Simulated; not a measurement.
**LaN in the PbO-type structure**

The computed numbers are results of PBE, scalar-relativistic (no spin polarisation) in a plane-wave PAW code at 420 eV, Γ-centred 8×8×10 mesh, 0.05 eV Gaussian smearing; PAW files: the program's generated set soft_2.

```
La N
1.0
     4.45725    0.00000    0.00000
     0.00000    4.45725    0.00000
     0.00000    0.00000    3.77139
La N
2 2
Direct
  0.50000 0.00000 0.25985
  0.00000 0.50000 0.74015
  0.00000 0.00000 0.00000
  0.50000 0.50000 0.00000
```

The start was a prototype's sites filled with these elements. The Crystallography Open Database lists the compound in space group Fm-3m (rock salt), so this is a trial structure.

The run above is the reference. The same cell was run again with other input settings; several of them aren't fit for production, so the rows show the settings' effect and aren't properties of the material.

| keys changed | outcome | ΔE (meV/atom) | P (GPa) | gap on the mesh (eV) | cell moment (μB) | largest force component (eV/Å) | SCF iterations | rough core-seconds | new warnings |
| --- | --- | --- | --- | --- | --- | --- | --- | --- | --- |
| none (reference) | converged | 0.0 | 0.0 | 1.72 | – | 0.000 | – | – | – |
| hamiltonian.hubbard: {"sites": [{"species": "La", "l": "f", "u_eff": 6.0}], "double_counting": "amf"}; basis.ecutwfc: 420 → "18.4 Ry" | converged | – | 1.9 | 1.61 | – | 0.143 | 8 | 6 | cutoff below recommended |
| scf.convergence.dr2_threshold: 1e-05; hamiltonian.hubbard: {"sites": [{"species": "La", "l": "f", "u_eff": 5.0}], "double_counting": "fll"} | converged | – | 2.7 | 1.43 | – | 0.075 | 6 | 10 | force scf threshold loose; stress scf threshold loose |
| scf.lower_state_search: "light"; hamiltonian.pseudopotentials: {"kind": "paw", "source": "jth"}; accuracy: "high" | converged | – | 0.8 | 1.71 | – | 0.065 | 11 | 13 | cutoff below recommended; radial quadrature taken |
| hamiltonian.hubbard: {"sites": [{"species": "La", "l": "f", "u_eff": 8.0}], "double_counting": "amf"} | converged | – | 0.0 | 1.74 | – | 0.004 | 8 | 13 | – |

ΔE is the energy with the smearing extrapolated to zero. It is left out where the change alters the Hamiltonian or the spin treatment. The varied runs start from atomic densities (corrected by the program's trained start where that serves), with the default search for lower states unless a row changes it.

Question: What happens with these changes: hamiltonian.hubbard: {"sites": [{"species": "La", "l": "f", "u_eff": 3.0}], "double_counting": "amf"}; scf.algorithm: "direct_min"?

Answer: outcome converged, P (GPa) 0.0, gap on the mesh (eV) 1.73, largest force component (eV/Å) 0.001, SCF iterations 8, rough core-seconds 40.

Question: What happens with these changes: kpoints.mp_grid.grid: [8, 8, 10] → [5, 5, 7]?

Answer: outcome converged, ΔE (meV/atom) -0.1, P (GPa) 0.0, gap on the mesh (eV) 1.70, largest force component (eV/Å) 0.005, SCF iterations 6, rough core-seconds 1.9.

Other pseudopotential files need their own cutoff; where it is too low, pressure and moments show the cutoff and not the files.

3 further runs (cut off, refused for memory, with changed atoms or starts, or in doubt) are left out.

Of the reference: Semilocal functionals underestimate band gaps, commonly by a third or more. Spin–orbit coupling, which matters for such heavy elements, is left out.

Hardware used for the timed runs behind this: 2 threads of Arm Neoverse V2. The hosts were shared with other jobs. The program was a development build.
